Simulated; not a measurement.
## C(111) with Br on 25 % of the top atoms and H on the rest: bands and core levels

Wanted: the XPS lines and the band structure of C(111) with Br on 25 % of the top atoms and H on the rest.

Method: DFT, PBE, plane-wave PAW, scalar-relativistic; PAW set soft_1.

Report form: the programs' logs are mostly left out.

## 1. The structure

The cell holds 32 atoms: 1 Br, 7 H and 24 C. Its edges and angles: a = 5.044 Å, b = 5.044 Å, c = 21.654 Å, α = 90.0°, β = 90.0°, γ = 60.0°. It derives from C. How the cell was made: terminated face; group: Br; share of top atoms: 0.25; rest: H; oxygen in back bonds: 0; lower face: H. Regions: ad, 4 atoms (1 Br and 3 H); L1, 4 atoms (4 C); L2, 4 atoms (4 C); L3, 4 atoms (4 C); mid, 4 atoms (4 C); rest, 12 atoms (8 C and 4 H). Vacuum lies along c.

## 2. Relaxing the atoms

The cut or typed positions aren't at rest, and spectra shift with geometry, so the relaxation comes first. 12 atoms are held to stand for the bulk. A dipole correction cancels the field between unlike faces.

File input.yaml:

```yaml
crystal:
  lattice:
    - [5.044499777, 0.0, 0.0]
    - [2.5222498885, 4.3686649563, 0.0]
    - [0.0, 0.0, 21.6536689229]
  atoms:
    - { symbol: Br, position: [0.0, 0.0, 0.676729148] }
    - { symbol: H, position: [0.5, 0.0, 0.635627568] }
    - { symbol: H, position: [0.0, 0.5, 0.635627568] }
    - { symbol: H, position: [0.5, 0.5, 0.635627568] }
    - { symbol: C, position: [0.0, 0.0, 0.588522387] }
    - { symbol: C, position: [0.5, 0.0, 0.588522387] }
    - { symbol: C, position: [0.0, 0.5, 0.588522387] }
    - { symbol: C, position: [0.5, 0.5, 0.588522387] }
[... 20 atom lines left out ...]
    - { symbol: H, position: [0.0, 0.0, 0.323270852] }
    - { symbol: H, position: [0.5, 0.0, 0.323270852] }
    - { symbol: H, position: [0.0, 0.5, 0.323270852] }
    - { symbol: H, position: [0.5, 0.5, 0.323270852] }
kpoints:
  mp_grid: { grid: [6, 6, 1] }
scf:
  occupations: { method: fermi_dirac, width: 0.02 }
  n_extra_bands: 23
hamiltonian:
  xc: pbe
  pseudopotentials: { kind: paw, paw: { folder: soft_1 } }
output:
  forces: true
  write_potential: true
  volumetric_format: []
efield:
  axis: 3
  dipole_correction: true
relax:
  f_tol: 0.03
  max_steps: 70
  constraints: [{ sites: [20, 21, 22, 23, 24, 25, 26, 27, 28, 29, 30, 31] }]
```

Run with:

```sh
$ dft run input.yaml --threads 4 --pin off --max-ram 11264MiB --backend cpu --events-out ev --progress --plain --runs-dir out
```

Run time: 2 min. Hardware: 4 threads of Intel Xeon at 2.50GHz (Skylake/Cascade Lake), shared host; peak memory 1.1 GiB; 3.6 min of CPU time.

Step by step:

```
step  energy less that of the first step (eV)  largest force component (eV/Å)
   1                                   0.0000                          3.8098
   2                                  -0.4215                          1.2308
   3                                  -0.5025                          0.3596
   4                                  -0.5088                          0.1460
   5                                  -0.5093                          0.0099
   6                                  -0.5093                          0.0101
```

Forces are held to the 6 operations that the run works with; a distortion that breaks them can't arise in this run.

The atoms that moved most (Å):

```
atom      dx      dy      dz  length
 Br1   0.000   0.000   0.134   0.134
  H2   0.000   0.000   0.062   0.062
  H3   0.000   0.000   0.062   0.062
  H4   0.000   0.000   0.062   0.062
  C5   0.000   0.000  -0.024   0.024
  C9   0.000   0.003   0.019   0.019
 C12   0.002  -0.001   0.019   0.019
 C11  -0.002  -0.001   0.019   0.019
```

The relaxed structure:

```cif
data_structure
_symmetry_space_group_name_H-M 'P 1'
_symmetry_Int_Tables_number 1
_cell_length_a 5.0445
_cell_length_b 5.0445
_cell_length_c 21.6537
_cell_angle_alpha 90.000
_cell_angle_beta 90.000
_cell_angle_gamma 60.000
_cell_volume 477.20
loop_
_atom_site_label
_atom_site_type_symbol
_atom_site_fract_x
_atom_site_fract_y
_atom_site_fract_z
_atom_site_occupancy
Br1 Br 0.00000 0.00000 0.68292 1
H2 H 0.49998 0.00005 0.63848 1
H3 H 0.00005 0.49998 0.63848 1
H4 H 0.49998 0.49998 0.63848 1
C5 C 0.00000 0.00000 0.58742 1
C6 C 0.49972 0.00056 0.58769 1
C7 C 0.00056 0.49972 0.58769 1
C8 C 0.49972 0.49972 0.58769 1
C9 C 0.83304 0.33393 0.56562 1
C10 C 0.33333 0.33333 0.56483 1
C11 C 0.83304 0.83304 0.56562 1
C12 C 0.33393 0.83304 0.56562 1
C13 C 0.83396 0.33208 0.49346 1
C14 C 0.33333 0.33333 0.49339 1
C15 C 0.83396 0.83396 0.49346 1
C16 C 0.33208 0.83396 0.49346 1
C17 C 0.16668 0.16668 0.46965 1
C18 C 0.66664 0.16668 0.46965 1
C19 C 0.16668 0.66664 0.46965 1
C20 C 0.66667 0.66667 0.47006 1
C21 C 0.16667 0.16667 0.39831 1
C22 C 0.66667 0.16667 0.39831 1
C23 C 0.16667 0.66667 0.39831 1
C24 C 0.66667 0.66667 0.39831 1
C25 C 0.00000 0.00000 0.37453 1
C26 C 0.50000 0.00000 0.37453 1
C27 C 0.00000 0.50000 0.37453 1
C28 C 0.50000 0.50000 0.37453 1
H29 H 0.00000 0.00000 0.32327 1
H30 H 0.50000 0.00000 0.32327 1
H31 H 0.00000 0.50000 0.32327 1
H32 H 0.50000 0.50000 0.32327 1
```

Numbers from this step:

```
free energy                                                         : -8915.7941 eV
Fermi energy                                                        : 2.595 eV
symmetry operations                                                 : 6
gap on the k-mesh                                                   : 2.742 eV
ionisation potential, upper face                                    : 5.332 eV
upper vacuum level less the lowest empty level (Kohn–Sham affinity) : 2.590 eV
ionisation potential, lower face                                    : 3.686 eV
```

The relaxation ends 16 meV an atom lower, with a largest force component of 0.010 eV/Å on the free atoms.

## 3. Layer-resolved bands, DOS and potential

The main run: bands along the zone's path, each state's share in the top and middle regions, the DOS and the planar potential. The cell holds 4 small cells, so the bands are unfolded.

File input.yaml:

```yaml
crystal:
  lattice:
    - [5.044499777, 0.0, 0.0]
    - [2.5222498885, 4.3686649563, 0.0]
    - [0.0, 0.0, 21.6536689229]
  atoms:
    - { symbol: Br, position: [0.0, 0.0, 0.6829152366] }
    - { symbol: H, position: [0.4999750706, 4.98589e-05, 0.638477427] }
    - { symbol: H, position: [4.98589e-05, 0.4999750706, 0.638477427] }
    - { symbol: H, position: [0.4999750706, 0.4999750706, 0.638477427] }
    - { symbol: C, position: [0.0, 0.0, 0.5874224166] }
    - { symbol: C, position: [0.4997209668, 0.0005580664, 0.5876945886] }
    - { symbol: C, position: [0.0005580664, 0.4997209668, 0.5876945886] }
    - { symbol: C, position: [0.4997209668, 0.4997209668, 0.5876945886] }
[... 20 atom lines left out ...]
    - { symbol: H, position: [0.0, 0.0, 0.323270852] }
    - { symbol: H, position: [0.5, 0.0, 0.323270852] }
    - { symbol: H, position: [0.0, 0.5, 0.323270852] }
    - { symbol: H, position: [0.5, 0.5, 0.323270852] }
kpoints:
  mp_grid: { grid: [6, 6, 1] }
scf:
  occupations: { method: fermi_dirac, width: 0.02 }
  n_extra_bands: 23
hamiltonian:
  xc: pbe
  pseudopotentials: { kind: paw, paw: { folder: soft_1 } }
output:
  forces: true
  write_potential: true
  volumetric_format: []
  dos:
    projected:
      site_lists:
        adsorbate: [0, 1, 2, 3]
        layer_1: [4, 5, 6, 7]
        layer_2: [8, 9, 10, 11]
        layer_3: [12, 13, 14, 15]
        middle: [16, 17, 18, 19]
        other_layers: [20, 21, 22, 23, 24, 25, 26, 27, 28, 29, 30, 31]
    de: 0.05
    e_range: [-30, 12]
    method: { smearing: { sigma: 0.12, scheme: gaussian } }
  eigenstates:
    kpoints:
      - [0.33333333, -0.33333333, 0.0]
      - [0.25, -0.375, 0.0]
      - [0.16666667, -0.41666667, 0.0]
      - [0.08333333, -0.45833333, 0.0]
      - [0.0, 0.5, 0.0]
      - [-0.08333333, 0.45833333, 0.0]
      # [... 29 more points ...]
      - [0.25, 0.5, 0.0]
      - [0.29166667, -0.41666667, 0.0]
    e_range: [-8.0, 6.0]
    unfold:
      supercell_matrix: [[2, 0, 0], [0, 2, 0], [0, 0, 1]]
      layers:
        axis: 3
        edges: [0.138545, 0.426339, 0.426439, 0.573949, 0.574049, 0.867639]
efield:
  axis: 3
  dipole_correction: true
```

The job ended after 2.5 min (4 threads; peak memory 1.8 GiB).

Numbers from this step:

| Quantity | Value |
| --- | --- |
| Fermi energy | 2.590 eV |
| gap on the k-mesh | 2.743 eV |
| zero of energy | valence-band maximum |
| share of occupied states in no projected shell | 0.0036 of the occupied states in the window |
| ionisation potential, lower face | 3.687 eV |

A(k,E), total over k along the path and E. Zero: valence-band maximum.

Ten even steps from '0' (0.02 eV⁻¹) to '9' (3.00 eV⁻¹), each cell a mean:
```
233301446768996443444443222222
221231253343334445424444542222
000022125323333355333344210000
000001201454445521132110000000
000000131123443102210000000000
000000013211111132000000000000
000000111344344421100000000000
000000000012221100000000000000
000000000000000000000000000000
000000000000000000000000000000
000000000000110000000000000000
000000000014762000000000000000
000000001255445410000000000000
000001123578998554210000000000
111122335687887855532222221111
000123235756457554465321110000
000320155451113663324666631000
013111644520001246243222344310
444337677511111365754444323564
874234445323332334345554552148
432453333000000021211344346564
023442431000000003223332345510
```
Columns: k along the path (Å⁻¹) from 0 to 3.93; rows upwards: E (eV) from -6.32 to 7.08.

A(k,E), top over k along the path and E. Zero: valence-band maximum.

Ten even steps from '_' (0.01 eV⁻¹) to '@' (0.77 eV⁻¹), each cell a mean:
```
::::::......::==****++##%%##++========++**++----::::::::::::
**++--::::--++**====----------==++##**==--::::::::::----++**
............__--##**============##++--::....::::............
________________..++%%##########--..____............________
____________________::--==--::..____________________________
____________________..........______________________________
........::::::----==============----::::::..................
__________________....::::::....____________________________
____________________________________________________________
____________________________________________________________
____________________________________________________________
____________________..--==--..______________________________
__________________..----------::..__________________________
--::::::::::------++**@@@@@@##++++==----::..............::--
====++++**++++==**##@@######%%@@**++**++****########**++====
::::::::------==++**====::--++++**++==++++----::::::::::::::
____..--::....======--......::++==--==::--++++++++--::..____
..::--....::++--====..______..::--==::====::::::::------....
**++======****##**==::......::--**++**++++++++++--::--++####
**++==::----======----------------==::::==++++++****::..--**
--::..--==--::::..______________....::....::----::==**++==--
__..::--==::--::__________________::::::------::::--====..__
```
Columns: k along the path (Å⁻¹) from 0 to 3.93; rows upwards: E (eV) from -6.32 to 7.08.

A(k,E), middle over k along the path and E. Zero: valence-band maximum.

Values in eV⁻¹, 12 rows by 16 columns, each cell a mean:
```
0.18 0.20 0.08 0.22 0.39 0.50 0.75 0.60 0.34 0.28 0.30 0.45 0.43 0.46 0.23 0.17
0.03 0.03 0.04 0.04 0.07 0.10 0.12 0.12 0.13 0.25 0.36 0.42 0.54 0.17 0.05 0.03
0.01 0.01 0.01 0.02 0.03 0.05 0.09 0.07 0.04 0.06 0.06 0.05 0.04 0.02 0.01 0.01
0.02 0.03 0.03 0.05 0.08 0.10 0.11 0.11 0.10 0.07 0.05 0.04 0.04 0.03 0.03 0.02
0.01 0.01 0.01 0.01 0.02 0.03 0.05 0.04 0.03 0.02 0.02 0.01 0.02 0.01 0.01 0.01
0.00 0.01 0.01 0.01 0.02 0.05 0.11 0.08 0.03 0.02 0.01 0.01 0.01 0.01 0.01 0.00
0.01 0.01 0.01 0.03 0.09 0.45 0.79 0.70 0.26 0.05 0.03 0.02 0.02 0.01 0.01 0.01
0.02 0.02 0.07 0.25 0.51 0.86 0.99 0.90 0.75 0.52 0.17 0.07 0.06 0.04 0.03 0.02
0.03 0.08 0.34 0.30 0.69 0.90 0.90 0.99 0.81 0.50 0.69 0.58 0.39 0.16 0.05 0.03
0.17 0.38 0.24 0.63 0.70 0.57 0.09 0.21 0.70 0.70 0.36 0.40 0.52 0.63 0.43 0.17
0.89 0.47 0.57 0.67 0.76 0.31 0.24 0.25 0.52 0.63 0.71 0.62 0.47 0.37 0.37 0.87
0.26 0.35 0.47 0.44 0.37 0.05 0.04 0.04 0.12 0.36 0.33 0.51 0.65 0.64 0.69 0.30
```
Columns: k along the path (Å⁻¹) from 0 to 3.93; rows upwards: E (eV) from -6.32 to 7.08.

A(k,E), bottom over k along the path and E. Zero: valence-band maximum.

Values in eV⁻¹, 12 rows by 16 columns, each cell a mean:
```
0.29 0.48 0.34 0.29 0.36 0.46 0.58 0.50 0.35 0.35 0.41 0.66 0.51 0.37 0.32 0.27
0.02 0.04 0.38 0.35 0.23 0.22 0.21 0.21 0.25 0.29 0.58 0.36 0.29 0.13 0.04 0.03
0.01 0.01 0.03 0.41 0.44 0.18 0.22 0.21 0.20 0.59 0.25 0.05 0.03 0.01 0.01 0.01
0.01 0.01 0.01 0.04 0.31 0.62 0.56 0.59 0.58 0.13 0.03 0.02 0.01 0.01 0.01 0.01
0.00 0.00 0.01 0.01 0.03 0.08 0.17 0.14 0.06 0.02 0.01 0.01 0.01 0.01 0.00 0.00
0.00 0.00 0.01 0.01 0.02 0.05 0.10 0.07 0.03 0.02 0.01 0.01 0.01 0.01 0.00 0.00
0.00 0.01 0.01 0.02 0.06 0.31 0.59 0.50 0.17 0.04 0.02 0.01 0.01 0.01 0.01 0.00
0.01 0.01 0.03 0.12 0.33 0.75 0.92 0.88 0.57 0.30 0.08 0.03 0.03 0.02 0.01 0.01
0.02 0.04 0.18 0.21 0.54 0.59 0.30 0.41 0.63 0.47 0.43 0.35 0.23 0.09 0.03 0.02
0.10 0.22 0.21 0.49 0.55 0.25 0.06 0.10 0.41 0.43 0.45 0.40 0.40 0.40 0.25 0.10
0.66 0.45 0.47 0.59 0.57 0.28 0.26 0.26 0.37 0.52 0.41 0.51 0.59 0.55 0.34 0.62
0.35 0.37 0.52 0.42 0.16 0.04 0.04 0.04 0.06 0.28 0.27 0.34 0.27 0.38 0.69 0.40
```
Columns: k along the path (Å⁻¹) from 0 to 3.93; rows upwards: E (eV) from -6.32 to 7.08.

Peaks of A(k,E) at the labelled points: for each region the eleven nearest the zero at most, each over 6 % of that point's highest, less those above the energy where the solved bands run out; weight and spread sum the levels within three half widths or 0.3 eV, so near peaks share levels. Peaks of the spectral function, the first 40 of 94 rows:

```
point  weight on  E (eV)  A (1/eV)  weight near the peak  rms spread of levels (eV)
    K      total   -4.88      3.53                 3.854                      0.315
    K      total   -4.38     2.046                 2.972                       0.26
    K      total   -2.06     0.477                 0.432                      0.291
    K      total   -1.36      0.42                 0.308                      0.163
    K      total    3.16     0.275                 0.164                          0
    K      total    6.24     0.958                 0.657                      0.098
    K        top    -5.2     0.446                 0.493                      0.215
    K        top   -4.86     0.621                 0.892                      0.353
    K        top   -4.36     0.784                 0.766                      0.268
    K        top   -2.06     0.433                 0.415                      0.291
    K        top   -1.36     0.389                 0.296                      0.161
    K        top    3.16     0.219                 0.134                          0
    K        top    6.22      0.64                 0.461                      0.084
    K     middle   -4.88     1.899                 1.597                      0.238
    K     middle    6.24     0.203                 0.137                      0.089
    K     bottom   -5.24     1.264                 1.142                       0.18
    K     bottom   -4.96     1.063                 1.137                      0.174
    K     bottom   -4.38      0.51                 0.707                      0.256
    Γ      total   -4.64     1.189                 1.015                      0.146
    Γ      total   -1.96     3.689                 3.104                      0.247
    Γ      total    -1.4     2.665                 5.086                      0.421
    Γ      total   -1.04     3.754                 2.915                      0.183
    Γ      total       0      3.38                 1.996                          0
    Γ      total    2.76     1.593                 1.472                      0.183
    Γ      total    3.08       1.5                 1.472                      0.183
    Γ      total    4.44     1.852                 1.779                      0.234
    Γ      total    4.88     1.742                 1.779                      0.234
    Γ      total     5.6     1.477                 1.049                      0.239
    Γ      total    6.16     1.051                 1.779                      0.512
    Γ        top   -4.62     0.398                 0.334                      0.148
    Γ        top   -3.08      0.14                 0.063                      0.045
    Γ        top   -1.92     0.684                 0.626                      0.247
    Γ        top    -1.4     0.649                 1.162                        0.4
    Γ        top   -1.04     0.983                 0.763                       0.18
    Γ        top       0     0.535                 0.304                          0
    Γ        top    2.78     0.353                 0.374                      0.181
    Γ        top     3.1     0.434                 0.374                      0.181
    Γ        top    4.46     0.415                 0.611                      0.209
    Γ        top     4.9       0.8                 0.611                      0.209
    Γ        top    5.58     0.485                 0.293                      0.179
```

The DOS has structure finer than the step of the table below, so its rows give means over 1 eV, whole bins alone (the curve runs from -22.2 to 7.75 eV). Peaks (eV: height): total -6.0: 14.9, -4.7: 13.7, -4.2: 16.9, 7.2: 14.8; C 2p -6.0: 12.9, -4.7: 11.8, -4.2: 13.3, -2.8: 9.30; C 2s -15.9: 3.34, -14.5: 3.99, -13.4: 3.40, -9.9: 3.46; H 1s -4.2: 2.22, 5.0: 1.21, 5.8: 1.57, 6.2: 1.01; Br 4p -4.1: 1.08, -1.8: 7.86, 3.1: 2.18.

DOS against E, zero at the valence-band maximum; means over each step; values in states/eV/cell:

```
E (eV)   total     C 2p    C 2s    H 1s    Br 4p    Br 4s
   -21  0.0301  0.00299  0.0259  9.7e-4   4.5e-5   4.7e-5
   -20    1.04    0.201   0.803  0.0256  0.00131  0.00165
   -19    1.61    0.472    1.08  0.0449  0.00290  0.00666
   -18    2.58    0.874    1.59  0.0717  0.00554   0.0208
   -17    3.03     1.11    1.76  0.0790  0.00631   0.0554
   -16    4.44     1.63    2.45   0.122  0.00967    0.205
   -15    4.68     1.55    2.26   0.102  0.00498    0.737
   -14    4.24     1.49    2.03   0.124  0.00232    0.570
   -13    3.53     1.51    1.76   0.163  0.00492   0.0806
   -12    3.53     2.12    1.22   0.144  0.00411   0.0167
   -11    6.14     3.91    1.81   0.281   0.0183   0.0663
   -10    5.04     3.16    1.55   0.249   0.0200   0.0332
    -9    2.49     1.66   0.678   0.128  0.00625  0.00369
    -8    7.94     6.06    1.06   0.647   0.0681   0.0415
    -7    7.36     5.90   0.819   0.489   0.0959   0.0272
    -6    9.69     8.35   0.614   0.541    0.131   0.0136
    -5    10.0     8.37   0.554   0.835    0.214   0.0129
    -4    11.3     9.31   0.401   0.975    0.569   0.0194
    -3    8.62     7.69   0.174   0.351    0.388   3.3e-4
    -2    8.56     5.14   0.134   0.313     2.94   3.7e-4
    -1    3.67     2.74  0.0579   0.183    0.670   1.9e-4
     0   0.449    0.446  3.9e-4  4.8e-5   7.2e-4        0
     1       0        0       0       0        0        0
     2  7.5e-4   1.9e-4  4.0e-5  1.1e-4   1.1e-4   1.1e-5
     3    2.75     1.01   0.225   0.172    0.667   0.0637
     4    1.37    0.182  0.0975   0.311  0.00368   4.4e-4
     5    3.64    0.595   0.373   0.579  0.00904   9.4e-4
     6    8.90     2.37    1.45   0.931   0.0178  0.00314
     7    11.5     4.46    1.57   0.707   0.0245  0.00485
```

This run's widths, added to any smearing of the DOS itself: Gaussian 0.3 eV, Lorentzian 0.1 eV. Intensity against binding energy, zero at the valence-band maximum; values in % of the maximum within 13 eV:

```
binding energy (eV)  21.2 eV  40.8 eV  400 eV  1486.7 eV  9251.7 eV
                 -1    0.458    0.468   0.276      0.220      0.220
                  0     3.86     4.15    1.17      0.625      0.556
                  1     26.7     25.9    15.7       13.4       13.1
                  2     87.5     67.9    79.2       77.3       77.0
                  3     60.7     67.0    20.1       11.6       10.4
                  4     75.8     84.3    29.4       18.7       18.4
                  5     64.3     77.2    20.9       8.64       6.98
                  6     71.7     84.8    24.1       9.88       8.23
                  7     43.0     50.9    18.3       8.22       7.81
                  8     45.2     56.4    22.1       9.84       9.62
                  9     21.9     30.0    17.7       7.79       5.66
                 10     32.8     45.3    31.2       15.1       14.2
                 11     26.5     39.9    28.0       13.8       14.7
                 12        -     17.7    12.1       5.65       5.00
                 13        -     18.9    20.0       10.7       12.7
                 14        -     19.3    33.7       27.1       64.0
                 15        -     23.3    46.4       39.3       97.3
                 16        -     26.2    34.5       20.5       30.3
                 17        -     20.9    25.5       13.3       13.5
                 18        -     11.7    14.8       7.46       6.65
                 19        -     9.30    13.0       6.43       5.09
                 20        -     6.72    10.8       5.37       3.97
                 21        -    0.317   0.449      0.237      0.232
                 22        -    0.139   0.165     0.0921      0.111
```

(Part 1 of 3 ends here.)

[Logs are printed without paths, hosts, clocks, repeated set-up lines and the standing remarks that a program may print on its own settings, such as how far it seeks lower states.]

[Hosts, paths, dates, database ids (printed as entryN), source tags and the programs' standing remarks are cut or masked in the printed files.]

[Maps of the electrostatic potential energy from the program leave out the sawtooth potential of an applied field or a dipole correction, so their vacuum need not be flat; work functions include it.]
